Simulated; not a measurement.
Computed with an electronic-structure code, DFT PBE, scalar-relativistic, plane waves, PAW. Settings: cutoff 420 eV, Γ-centred meshes spaced at most about 0.3 Å⁻¹, and about 0.25 Å⁻¹ or finer for metals (2π included), Gaussian smearing. No spin polarisation.

These are static total energies at zero pressure.

Question: Which of these relaxed structures of ZrPd2Se5 is the lowest in energy?
A. Space group Cmcm (No. 63), orthorhombic, a = 3.834 Å, b = 12.487 Å, c = 16.164 Å. Zr has 4 Se at 2.55–2.57 Å and 4 Pd at 3.14 Å; Pd is surrounded by 5 Se at 2.55–2.65 Å, 1 Se at 2.81 Å and 2 Zr at 3.14 Å; Se on a site of symmetry m is surrounded by 1 Zr at 2.55 Å and 2 Pd at 2.60 Å; Se on a site of symmetry m2m has 2 Zr at 2.57 Å and 2 Pd at 2.81 Å; 1 more site not described.
B. Space group Cmcm (No. 63), orthorhombic, a = 5.224 Å, b = 12.667 Å, c = 12.202 Å. Zr has 6 Se at 2.57–2.81 Å; around Pd lie 6 Se at 2.53–2.66 Å; Se on a site of symmetry m is surrounded by 2 Pd at 2.53 Å and 1 Zr at 2.57 Å; around Se on a second site of symmetry m lie 3 Pd at 2.54–2.66 Å and 1 Zr at 2.81 Å; 1 more site not described.

Answer: A. The other, B, lies 30 meV/atom higher. Counting Se atoms around Pd and Zr (those within 1.25 times the shortest such distance or 1.15 times the sum of covalent radii, 1.27 where that leaves under three): A has Zr 4, Pd 6; B has Zr 6, Pd 6. Both come from invented guesses. The lowest form computed isn't among them: it has space group P-3m1 (No. 164), 24.2 Å³/atom and lies 55 meV/atom below the best shown.

Weakly bound directions are ill-defined at this level, which has no dispersion term (Cmcm at 24.2 Å³/atom), and this can change margins and order among such cells. Cells relaxed within their symmetry can be saddle points. Some candidate types were left out of the draw beforehand, so a known form may be missing.
